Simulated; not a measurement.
Theory: DFT PBE, scalar-relativistic, plane waves, PAW. Settings: cutoff 420 eV, Γ-centred meshes spaced at most about 0.3 Å⁻¹, and about 0.25 Å⁻¹ or finer for metals (2π included), Gaussian smearing. No spin polarisation.

Temperature and zero-point effects are left out.

Two relaxed structures of Bi₂Se₅:

A.

```xyz
7
Lattice="7.0561 -2.0760 0.0000 7.0561 2.0760 0.0000 -1.6461 0.0000 6.9861" Properties=species:S:1:pos:R:3 pbc="T T T"
Bi    7.4976    0.0000    5.9316
Bi    4.9685    0.0000    1.0544
Se   12.3447    0.0000    4.2073
Se   10.0932    0.0000    1.5730
Se    2.3729    0.0000    5.4131
Se    0.1213    0.0000    2.7787
Se    0.0000    0.0000    0.0000
```

B.

```xyz
7
Lattice="-3.6816 3.6816 3.8839 3.6816 -3.6816 3.8839 3.6816 3.6816 -3.8839" Properties=species:S:1:pos:R:3 pbc="T T T"
Bi    3.6816    0.0000    1.9419
Bi    0.0000    3.6816    1.9419
Se    1.5416    5.1934    0.0000
Se    2.1400   -1.5118    3.8839
Se    1.5118    2.1400    3.8839
Se    2.1698    1.5416    0.0000
Se    0.0000    0.0000    0.0000
```

Question: Which is lower in energy, and by how much?

Answer: A is lower, by 56 meV/atom. A has space group C2/m (No. 12), 29.2 Å³/atom and no gap on its mesh; B has space group I4/m (No. 87), 30.1 Å³/atom and no gap. Counting Se atoms around Bi (those within 1.25 times the shortest such distance or 1.15 times the sum of covalent radii, 1.27 where that leaves under three; a plus sign parts nearer from farther groups), A has Bi 5+2 and B has Bi 4+4. A holds Se–Se pairs (shortest 2.37 Å); in B the shortest Se–Se distance is 2.66 Å, near bonding range too. Both come from invented guesses. The lowest form computed isn't among them: it has space group P-3m1 (No. 164), 33.0 Å³/atom and lies 9 meV/atom below the best shown.

These runs have no spin–orbit coupling, which can matter for Bi. Cells relaxed within their symmetry can be saddle points. Some candidate types were left out of the draw beforehand, so a known form may be missing.
